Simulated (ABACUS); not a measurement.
TiP:

```
Ti P
1.0
     0.00000    2.77530    2.77530
     2.77530    0.00000    2.77530
     2.77530    2.77530    0.00000
Ti P
1 1
Direct
  0.50000 0.50000 0.50000
  0.25000 0.25000 0.25000
```

The cell was built by a generator and needn't be a form met in nature.

Base run:

```yaml
Program: ABACUS 3.10.1
Functional: PBEsol
Potentials_or_basis: SG15 ONCV 1.2 PBE
Cutoff: 1143 eV
Density_cutoff: 4572 eV
Basis: plane waves
k_mesh: 6 × 6 × 6
Occupations: fermi-dirac, width 0.05 eV
Spin: no spin polarisation
```

Its results: band gap on the k mesh none (metal or under the smearing width); pressure -2.5 GPa.

Task: The run is repeated on the same cell with these changes: functional from PBEsol to LDA. What comes out?

Result: Band gap on the k mesh none (metal or under the smearing width); pressure -4.2 GPa.

LDA binds more tightly than PBEsol, so the same cell stands under less pressure.

Caveats: the potentials were made for another functional, which shifts forces and pressure.

Wall time of the runs with 2 atoms in the input: LDA band structure, 14 s; PBEsol band structure, 16 s. They ran on 4 MPI ranks of AMD EPYC 7571. Launch command: `OMP_NUM_THREADS=1 mpirun -np 4 abacus > log`. The times give a sense of scale, and aren't a controlled comparison. The hosts were shared, so the times are rough.
